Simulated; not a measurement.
# NaGdS2 (NaFeO2 type): how the settings move a calculation

Aim: see which settings change the result for NaGdS2 (NaFeO2 type), by how much, and at what cost.

Program: an electronic-structure code. Level of theory: reference: DFT PBE+U, scalar-relativistic, plane waves, PAW. These are calculated values, not measurements.

2 further runs of the same task are left out: 2 set aside as unsound or not needed.

## 1. Starting point

The structure is trigonal, space group R-3m (No. 166). The conventional cell has a = 3.891 Å, b = 3.891 Å, c = 21.190 Å, α = 90.00°, β = 90.00°, γ = 120.00°. Na (site symmetry -3m) is surrounded by 6 S at 3.09 Å. Gd (site symmetry -3m) has 6 S at 2.65 Å as nearest neighbours. S (site symmetry 3m) has 3 Gd at 2.65 Å and 3 Na at 3.09 Å as nearest neighbours.

Coordinates:

```
CELL_PARAMETERS angstrom
1.94562 1.12331 7.06335
-1.94562 1.12331 7.06335
0.00000 -2.24661 7.06335
ATOMIC_POSITIONS crystal
Na 0.50000 0.50000 0.50000
Gd 0.00000 0.00000 0.00000
S 0.26670 0.26670 0.26670
S 0.73330 0.73330 0.73330
```

## 2. The reference run

The input, input.yaml:

```yaml
crystal:
  lattice:
    - [1.9456214031, 1.1233050409, 7.0633481385]
    - [-1.9456214031, 1.1233050409, 7.0633481385]
    - [0.0, -2.2466100817, 7.0633481385]
  atoms:
    - { symbol: Na, position: [0.5, 0.5, 0.5] }
    - { symbol: Gd, position: [0.0, 0.0, 0.0], spin: 7.64 }
    - { symbol: S, position: [0.2667, 0.2667, 0.2667] }
    - { symbol: S, position: [0.7333, 0.7333, 0.7333] }
basis:
  ecutwfc: 420
  ecutrho_ratio: 4
kpoints:
  mp_grid: { grid: [8, 8, 8] }
hamiltonian:
  xc: pbe
  hubbard: { sites: [{ species: Gd, l: f, u_eff: 6.0 }] }
scf:
  occupations: { method: gaussian, width: 0.05 }
  lower_state_search: "off"
output:
  forces: true
  stress: true
  eigenvalues: true
  populations: true
magnetization:
  spin_polarized: true
relax:
  f_tol: 0.015
  max_steps: 40
  cell: { stress_tol: 0.15, fix: [volume] }
checkpoint:
  read: start.run
  write: ck
  compress: false
  write_wavefunctions: false
  write_every: 100000
```

On the command line:

```
$ dft run input.yaml --threads 4 --pin off --max-ram 6144MiB --backend cpu --events-out ev --progress --plain --runs-dir out
```

From the output:

```text
[...]
Basis set: ecut = 420 eV, 1823 PW (Γ), FFT grids on a1−a3, a2−a3, a3, exchange–correlation on 54×54×100 points (8 copies of the dense FFT grid, shifted against one another)
[...]
Magnetic group: BNS 166.97 (UNI 1327), of the structure as read, at distance tolerance 4.5e-5 Å
k-points: 65 of 512
[...]
SCF iter   1: F=—  HF=-12629.495564 eV  |F-HF|=—  |Δ(HF+E_count)|=         —  Δρ=4.51e-6 (↑3.70e-6 ↓4.51e-6)  dr2=6.67e-8  dr2_m=1.08e-9  M=7.000 μB ∫|m|=7.157 μB  β_m=0.30  ethr=2.12e-8  ⟨swp⟩=3.8  Hψ=28933  notcnv=0
preconditioner: auto → Resta (q_TF=auto, 2.362 Å⁻¹)  ε∞=3.2  [insulator: Δε(μ)=1.985 eV  Ē_g=15.432 eV  σ=0.050 eV  W_gap=1.00  n_scr=22 (ndim 8)  ℏωp=22.8 eV  f_vac=0.069  D(μ)=0.00/eV (n_scr^D=0)  ε∞_Penn≈3.2]
[...]
SCF iter   2: F=-12629.495564 eV  HF=-12629.495564 eV  |F-HF|=2.87e-8  |Δ(HF+E_count)|=   2.10e-8  Δρ=3.31e-6 (↑2.81e-6 ↓3.31e-6)  dr2=3.82e-8  dr2_m=6.77e-10  M=7.000 μB ∫|m|=7.157 μB  ethr=1.71e-10  ⟨swp⟩=7.3  Hψ=14035  notcnv=0
[...]
relax step   1: F+E_penalty+E_count = -12629.49556425 eV  Δ(F+E_penalty+E_count) = +0.000e0 eV  max|allowed force component| = 1.841e0 eV/Å  Δτ_max = 0.0000 Å  P = +7.238 GPa  Ω = 92.623 Å³  fix = [volume]  reactions: volume +7.238 GPa  (2 SCF iters, dr2 thres
Basis set: ecut = 420 eV, 1811 PW (Γ), FFT grids on a1−a3, a2−a3, a3, exchange–correlation on 54×54×100 points (8 copies of the dense FFT grid, shifted against one another)
[...]
relax step   2: F+E_penalty+E_count = -12629.89459431 eV  Δ(F+E_penalty+E_count) = -3.990e-1 eV  max|allowed force component| = 6.857e-2 eV/Å  Δτ_max = 0.1950 Å  P = +1.785 GPa  Ω = 92.623 Å³  energy of the carried Pulay correction = +2.756e-18 eV  fix = [volu
Basis set: ecut = 420 eV, 1799 PW (Γ), FFT grids on a1−a3, a2−a3, a3, exchange–correlation on 54×54×100 points (8 copies of the dense FFT grid, shifted against one another)
[...]
relax step   3: F+E_penalty+E_count = -12629.95949678 eV  Δ(F+E_penalty+E_count) = -6.490e-2 eV  max|allowed force component| = 1.202e-1 eV/Å  Δτ_max = 0.0091 Å  P = +1.176 GPa  Ω = 92.623 Å³  energy of the carried Pulay correction = +2.756e-18 eV  fix = [volu
[...]
relax step   4: F+E_penalty+E_count = -12629.96119230 eV  Δ(F+E_penalty+E_count) = -1.696e-3 eV  max|allowed force component| = 2.278e-2 eV/Å  Δτ_max = 0.0127 Å  P = +0.917 GPa  Ω = 92.623 Å³  fix = [volume]  reactions: volume +0.917 GPa  (4 SCF iters, dr2 thr
[...]
relax step   5: F+E_penalty+E_count = -12629.96125449 eV  Δ(F+E_penalty+E_count) = -6.220e-5 eV  max|allowed force component| = 1.266e-4 eV/Å  Δτ_max = 0.0029 Å  P = +0.862 GPa  Ω = 92.623 Å³  energy of the carried Pulay correction = +2.756e-18 eV  fix = [volu
Basis set: ecut = 420 eV, 1799 PW (Γ), FFT grids on a1−a3, a2−a3, a3, exchange–correlation on 54×54×96 points (8 copies of the dense FFT grid, shifted against one another)
[...]
relax step   6: F+E_penalty+E_count = -12629.96144089 eV  Δ(F+E_penalty+E_count) = -1.864e-4 eV  max|allowed force component| = 1.013e-4 eV/Å  Δτ_max = 0.0000 Å  P = +0.867 GPa  Ω = 92.623 Å³  fix = [volume]  reactions: volume +0.867 GPa  stress off target by 
[...]
SCF converged after 6 iterations
Magnetization: 7.0000 μB (23.0000 up, 16.0000 down)
[...]
Free energy (F): -12629.961441 eV
[...]
E sigma→0 (E₀):  -12629.961441 eV
Fermi energy:    7.503147 eV
[...]
  P = ⅓ Tr σ = 0.8674 GPa (8.674 kbar)
[...]
--- Relaxed structure (5 steps of the walk, 5 accepted, 1 SCFs on fresh bases) ---
[...]
```

It took 32 s on 4 threads of Arm Neoverse V1, shared host; peak memory 0.73 GiB.

## 3. Changed: accuracy medium, lower_state_search left out

The input, input.yaml:

```yaml
crystal:
  lattice:
    - [2.008987899734, 1.159889704726, 6.624798001975]
    - [-2.008987899734, 1.159889704726, 6.624798001975]
    - [1.831002485023e-33, -2.319779409405, 6.624798001983]
  atoms:
    - { symbol: Na, position: [0.5, 0.5, 0.5] }
    - { symbol: Gd, position: [-5.116563948556e-21, -5.116563948555e-21, -5.116563937784e-21], spin: 7.0 }
    - { symbol: S, position: [0.2563294064735, 0.2563294064735, 0.2563294064735] }
    - { symbol: S, position: [0.7436705935265, 0.7436705935265, 0.7436705935265] }
basis:
  ecutwfc: 420
  ecutrho_ratio: 4
kpoints:
  mp_grid: { grid: [8, 8, 8] }
hamiltonian:
  xc: pbe
  hubbard: { sites: [{ species: Gd, l: f, u_eff: 6.0 }] }
scf:
  occupations: { method: gaussian, width: 0.05 }
output:
  forces: true
  stress: true
  write_density: true
  write_potential: true
  elf: true
  volumetric_format: npy
magnetization:
  spin_polarized: true
accuracy: medium
```

On the command line:

```
$ dft run input.yaml --threads 4 --pin off --max-ram 6144MiB --backend cpu --events-out ev --progress --plain --runs-dir out
```

What it wrote (excerpt; [...] marks lines left out):

```text
Warning: RAYON_NUM_THREADS=4 ignored (pool sized by the plan → 4); use --threads N
[...]
Na: projections on atomic orbitals take those of the free atom [He] 2s2 2p6 3s1, of charge +0.00 (hamiltonian.pseudopotentials.projection_atoms); the dataset's partial waves leave at most 1.8e-8 of an orbital's norm unspanned inside its sphere
Gd: projections on atomic orbitals take those of the free atom [Kr 4d10] 4f7 5s2 5p6 5d1 6s2, of charge +0.00 (hamiltonian.pseudopotentials.projection_atoms); the dataset's partial waves leave at most 2.5e-4 of an orbital's norm unspanned inside its sphere
S: projections on atomic orbitals take those of the free atom [Ne] 3s2 3p4, of charge +0.00 (hamiltonian.pseudopotentials.projection_atoms); the dataset's partial waves leave at most 1.6e-7 of an orbital's norm unspanned inside its sphere
[...]
Pseudopotentials: kind: paw
Pseudopotential: Na, paw, valence charge 9, recommended cutoff 420 eV (normal), Na.paw
Pseudopotential: Gd, paw, valence charge 18, recommended cutoff 420 eV (normal), Gd.paw
Pseudopotential: S, paw, valence charge 6, recommended cutoff 420 eV (normal), S.paw
Functional definition: PBE
[...]
Crystal: 4 atoms, lattice volume = 92.623 Å³
Basis set: ecut = 420 eV, 1799 PW (Γ), FFT grids on a1−a2, a2, −a2+a3, exchange–correlation on 54×96×54 points (8 copies of the dense FFT grid, shifted against one another)
[...]
SCF iter   1: F=—  HF=-12629.546737 eV  |F-HF|=—  |Δ(HF+E_count)|=         —  Δρ=2.66e-2 (↑2.66e-2 ↓2.50e-2)  dr2=1.56e0  dr2_m=3.12e-1  M=7.000 μB ∫|m|=7.044 μB  β_m=0.30  ethr=3.10e-3  ⟨swp⟩=6.0  Hψ=15942  notcnv=0
[...]
spin=Collinear: Resta preconditioning applied to the charge; magnetization (m = ρ↑ − ρ↓) channel mixes plain (no charge-response kernel on spin).
[...]
SCF iter  10: F=-12629.961441 eV  HF=-12629.961441 eV  |F-HF|=1.16e-9  |Δ(HF+E_count)|=   9.62e-9  Δρ=1.75e-6 (↑1.75e-6 ↓1.62e-6)  dr2=1.33e-8  dr2_m=8.23e-11  M=7.000 μB ∫|m|=7.187 μB  ethr=2.56e-10  ⟨swp⟩=13.3  Hψ=23885  notcnv=0
[...]
SCF converged after 10 iterations
Magnetization: 7.0000 μB (23.0000 up, 16.0000 down)
Absolute magnetization: 7.1865 μB (∫|ρ↑−ρ↓|, with the PAW one-centre terms)
Spin contamination: 0.0111 ħ² per cell (⟨S²⟩ above its minimum at these occupations)
Per-site moments (μB) at R_I (Å): [(-0.00257681484553767, 1.2066505814720951), (6.981772260912281, 1.1463879075875032), (-0.03751142491585264, 1.1463879075875032), (-0.0375114249158523, 1.1463879075875036)]
Free energy (F): -12629.961441 eV
[...]
E sigma→0 (E₀):  -12629.961441 eV
Fermi energy:    7.503123 eV
[...]
--- Forces (eV/Å), atoms counted from 1 ---
  atom   1  Na     0.00000000     0.00000000    -0.00000000
  atom   2  Gd    -0.00000000     0.00000000     0.00000000
  atom   3  S     -0.00000000    -0.00000000    -0.00008051
  atom   4  S      0.00000000     0.00000000     0.00008051
[...]
--- Stress (GPa, compression-positive) ---
        0.871424       0.000000       0.000000
        0.000000       0.871424      -0.000000
        0.000000      -0.000000       0.859388
  P = ⅓ Tr σ = 0.8674 GPa (8.674 kbar)
--- Band table (eV; the first three rows and the last of 130) ---
[...]
Occupation matrices written to <dir>
```

Run time: 8.7 s. Hardware: 4 threads of Arm Neoverse V1, shared host; peak memory 0.72 GiB.

The changed input (accuracy level and search for lower states) leaves the energy the same to the digits printed.

## 4. Changing settings: ecutwfc 44.1 Ry, lower_state_search left out

The input, input.yaml:

```yaml
crystal:
  lattice:
    - [2.008987899734, 1.159889704726, 6.624798001975]
    - [-2.008987899734, 1.159889704726, 6.624798001975]
    - [1.831002485023e-33, -2.319779409405, 6.624798001983]
  atoms:
    - { symbol: Na, position: [0.5, 0.5, 0.5] }
    - { symbol: Gd, position: [-5.116563948556e-21, -5.116563948555e-21, -5.116563937784e-21], spin: 7.0 }
    - { symbol: S, position: [0.2563294064735, 0.2563294064735, 0.2563294064735] }
    - { symbol: S, position: [0.7436705935265, 0.7436705935265, 0.7436705935265] }
basis:
  ecutwfc: "44.1 Ry"
  ecutrho_ratio: 4
kpoints:
  mp_grid: { grid: [8, 8, 8] }
hamiltonian:
  xc: pbe
  hubbard: { sites: [{ species: Gd, l: f, u_eff: 6.0 }] }
scf:
  occupations: { method: gaussian, width: 0.05 }
output:
  forces: true
  stress: true
magnetization:
  spin_polarized: true
```

On the command line:

```
$ dft run input.yaml --threads 4 --pin off --max-ram 6144MiB --backend cpu --events-out ev --progress --plain --runs-dir out
```

What it wrote (excerpt; [...] marks lines left out):

```text
Warning: RAYON_NUM_THREADS=4 ignored (pool sized by the plan → 4); use --threads N
[...]
Na: projections on atomic orbitals take those of the free atom [He] 2s2 2p6 3s1, of charge +0.00 (hamiltonian.pseudopotentials.projection_atoms); the dataset's partial waves leave at most 1.8e-8 of an orbital's norm unspanned inside its sphere
Gd: projections on atomic orbitals take those of the free atom [Kr 4d10] 4f7 5s2 5p6 5d1 6s2, of charge +0.00 (hamiltonian.pseudopotentials.projection_atoms); the dataset's partial waves leave at most 2.5e-4 of an orbital's norm unspanned inside its sphere
S: projections on atomic orbitals take those of the free atom [Ne] 3s2 3p4, of charge +0.00 (hamiltonian.pseudopotentials.projection_atoms); the dataset's partial waves leave at most 1.6e-7 of an orbital's norm unspanned inside its sphere
[...]
[... 1 set-up line as earlier in the session ...]
[...]
SCF converged after 10 iterations
Magnetization: 7.0000 μB (23.0000 up, 16.0000 down)
Absolute magnetization: 7.1864 μB (∫|ρ↑−ρ↓|, with the PAW one-centre terms)
Spin contamination: 0.0111 ħ² per cell (⟨S²⟩ above its minimum at these occupations)
Per-site moments (μB) at R_I (Å): [(-0.002576408199790956, 1.2066505814720951), (6.981538322354056, 1.1463879075875032), (-0.037514124794842306, 1.1463879075875032), (-0.037514124794842084, 1.1463879075875036)]
Free energy (F): -12629.963973 eV
[...]
E sigma→0 (E₀):  -12629.963973 eV
Fermi energy:    7.503120 eV
[...]
--- Forces (eV/Å), atoms counted from 1 ---
  atom   1  Na     0.00000000     0.00000000    -0.00000000
  atom   2  Gd    -0.00000000     0.00000000     0.00000000
  atom   3  S     -0.00000000     0.00000000     0.00031443
  atom   4  S      0.00000000    -0.00000000    -0.00031443
[...]
--- Stress (GPa, compression-positive) ---
        0.871598       0.000000       0.000000
        0.000000       0.871598      -0.000000
        0.000000      -0.000000       0.860489
  P = ⅓ Tr σ = 0.8679 GPa (8.679 kbar)
Occupation matrices written to <dir>
```

It took 11 s on 4 threads of Arm Neoverse V1, shared host; peak memory 0.95 GiB.

Changing the cutoff and search for lower states moves the energy by -0.6 meV/atom.

## 5. Changed: ecutwfc 14.7 Ry, chi_scale 0.3, lower_state_search left out

The input, input.yaml:

```yaml
crystal:
  lattice:
    - [2.008987899734, 1.159889704726, 6.624798001975]
    - [-2.008987899734, 1.159889704726, 6.624798001975]
    - [1.831002485023e-33, -2.319779409405, 6.624798001983]
  atoms:
    - { symbol: Na, position: [0.5, 0.5, 0.5] }
    - { symbol: Gd, position: [-5.116563948556e-21, -5.116563948555e-21, -5.116563937784e-21], spin: 7.0 }
    - { symbol: S, position: [0.2563294064735, 0.2563294064735, 0.2563294064735] }
    - { symbol: S, position: [0.7436705935265, 0.7436705935265, 0.7436705935265] }
basis:
  ecutwfc: "14.7 Ry"
  ecutrho_ratio: 4
kpoints:
  mp_grid: { grid: [8, 8, 8] }
hamiltonian:
  xc: pbe
  hubbard: { sites: [{ species: Gd, l: f, u_eff: 6.0 }] }
scf:
  occupations: { method: gaussian, width: 0.05 }
  initial_density: { chi_scale: 0.3 }
output:
  forces: true
  stress: true
magnetization:
  spin_polarized: true
```

On the command line:

```
$ dft run input.yaml --threads 4 --pin off --max-ram 6144MiB --backend cpu --events-out ev --progress --plain --runs-dir out
```

What it wrote (excerpt; [...] marks lines left out):

```text
Warning: basis.ecutwfc = 200.00368890801178 eV is below the records' recommended 420 eV, and the density's cutoff is lower with it unless basis.ecutrho_ratio is high enough to keep the records' density cutoff: compare with a run at a higher cutoff
Warning: basis.ecutrho_ratio = 4 (ecutrho = 800.0147556320471 eV) is below the records' recommended 1680 eV
Warning: RAYON_NUM_THREADS=4 ignored (pool sized by the plan → 4); use --threads N
[...]
Na: projections on atomic orbitals take those of the free atom [He] 2s2 2p6 3s1, of charge +0.00 (hamiltonian.pseudopotentials.projection_atoms); the dataset's partial waves leave at most 1.8e-8 of an orbital's norm unspanned inside its sphere
Gd: projections on atomic orbitals take those of the free atom [Kr 4d10] 4f7 5s2 5p6 5d1 6s2, of charge +0.00 (hamiltonian.pseudopotentials.projection_atoms); the dataset's partial waves leave at most 2.5e-4 of an orbital's norm unspanned inside its sphere
[...]
SCF converged after 17 iterations
Magnetization: 7.0000 μB (23.0000 up, 16.0000 down)
Absolute magnetization: 7.0024 μB (∫|ρ↑−ρ↓|, with the PAW one-centre terms)
Spin contamination: 0.0102 ħ² per cell (⟨S²⟩ above its minimum at these occupations)
Per-site moments (μB) at R_I (Å): [(0.0008959503863386036, 1.2066505814720951), (6.869340240870427, 1.1463879075875032), (0.02088356420396628, 1.1463879075875032), (0.020883564203966365, 1.1463879075875036)]
Free energy (F): -12613.816328 eV
[...]
E sigma→0 (E₀):  -12613.816328 eV
Fermi energy:    6.638610 eV
[...]
--- Forces (eV/Å), atoms counted from 1 ---
  atom   1  Na     0.00000000     0.00000000     0.00000000
  atom   2  Gd    -0.00000000     0.00000000     0.00000000
  atom   3  S     -0.00000000    -0.00000000    -0.05644852
  atom   4  S      0.00000000     0.00000000     0.05644852
[...]
--- Stress (GPa, compression-positive) ---
        2.196818       0.000000       0.000000
        0.000000       2.196818      -0.000000
        0.000000      -0.000000       1.302782
  P = ⅓ Tr σ = 1.8988 GPa (18.988 kbar)
Occupation matrices written to <dir>
```

Run time: 5.4 s. Hardware: 4 threads of Arm Neoverse V1, shared host; peak memory 0.48 GiB.

Changing the cutoff, start and search for lower states moves the energy by +4.04 eV/atom, and the pressure goes from 0.9 to 1.9 GPa, the gap on the mesh goes from 1.94 to 0.63 eV, the absolute moment goes from 7.19 to 7.00 μB and the largest force goes from 0.00 to 0.06 eV/Å. The log warns that the cutoff is under what these potentials recommend, so the shift holds truncation error.

## 6. Side by side

| run | ending | energy change | pressure (GPa) | gap (eV) | abs. moment (μB) | force (eV/Å) | cycles | time |
| --- | --- | --- | --- | --- | --- | --- | --- | --- |
| reference | converged | 0 | 0.9 | 1.94 | 7.19 | 0.00 | - | 32 s |
| 1: accuracy medium, lower_state_search left out | converged | 0.0 meV/atom | 0.9 | 1.94 | 7.19 | 0.00 | 10 | 8.7 s |
| 2: ecutwfc 44.1 Ry, lower_state_search left out | converged | -0.6 meV/atom | 0.9 | 1.94 | 7.19 | 0.00 | 10 | 11 s |
| 3: ecutwfc 14.7 Ry, chi_scale 0.3, lower_state_search left out | converged | +4.04 eV/atom | 1.9 | 0.63 | 7.00 | 0.06 | 17 | 5.4 s |

Times don't compare one to one where runs were asked for different outputs or read a saved state (see the inputs); cycles may leave out searches for a lower state.

Of the converged runs whose energies compare with the reference's, «ecutwfc 14.7 Ry, chi_scale 0.3, lower_state_search left out» moves the energy most (+4.04 eV/atom) and «accuracy medium, lower_state_search left out» least (0.0 meV/atom). Run 3 ran under the cutoff that the potentials recommend, as the log warns, so basis error is mixed into its values. The gap of the reference lacks spin-orbit coupling, though the cell holds Gd.
